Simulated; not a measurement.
The calculation used DFT PBE, scalar-relativistic, plane waves, PAW. The final run on the 8-atom cell used 420 eV, a Γ-centred 6×6×4 mesh, 0.02 eV smearing and no spin polarisation.

Formation energies are uncorrected and count from the elements' standard states at the same level.

Task: Find a candidate tetragonal semiconductor that holds Cd and 2 more elements, with a gap near 0.8 eV, a formation energy near −0.65 eV/atom and a density near 4.82 g/cm³, in a cell of 8 atoms.

Result: Cd₄SeS₃, space group P-4m2 (No. 115). Cd on its first site has 4 S at 2.57 Å; Cd on its second site has 2 S at 2.58 Å and 2 Se at 2.66 Å; around Se lie 4 Cd at 2.66 Å; around S on a site of symmetry -4m2 lie 4 Cd at 2.57 Å; 1 more site not described.

```cif
data_structure
_symmetry_space_group_name_H-M 'P-4m2'
_symmetry_Int_Tables_number 115
_cell_length_a 4.2418
_cell_length_b 4.2418
_cell_length_c 11.9615
_cell_angle_alpha 90.000
_cell_angle_beta 90.000
_cell_angle_gamma 90.000
_cell_volume 215.23
loop_
_atom_site_label
_atom_site_type_symbol
_atom_site_symmetry_multiplicity
_atom_site_Wyckoff_symbol
_atom_site_fract_x
_atom_site_fract_y
_atom_site_fract_z
_atom_site_occupancy
Cd1 Cd 2 g 0.50000 0.00000 0.87839 1
Cd2 Cd 2 g 0.50000 0.00000 0.36557 1
Se1 Se 1 d 0.00000 0.00000 0.50000 1
S1 S 1 a 0.00000 0.00000 0.00000 1
S2 S 2 f 0.50000 0.50000 0.24344 1
```

The volume per atom is 26.90 Å³ and the density is 4.82 g/cm³. The energy over the elements is −0.648 eV/atom and the gap on the 6×6×4 mesh of the 8-atom cell is 0.84 eV.

The cell was found from a structure generator's guess, not taken from experiment. The answer needn't be unique; the calculation gave this one.

Kohn–Sham gaps at this level usually fall short of measured ones. The reference forms of S and Se are held partly by dispersion forces, which this level lacks. A later test with randomly moved atoms came back to the same energy, though modes that don't fit the test's cell weren't probed.

Wall times with 8 atoms in the input, where recorded: PBE single point, 13 s; PBE cell relaxation (2 runs), 56 s to 2.4 min each. They ran on one thread of Intel Xeon Platinum 8259CL (Skylake/Cascade Lake). Launch command: `dft run input.yaml --threads 1 --pin off --max-ram 2560MiB --backend cpu --events-out ev --progress --plain --runs-dir out`. The times give a sense of scale, and aren't a controlled comparison. The hosts were shared with other jobs. The program was a development build.
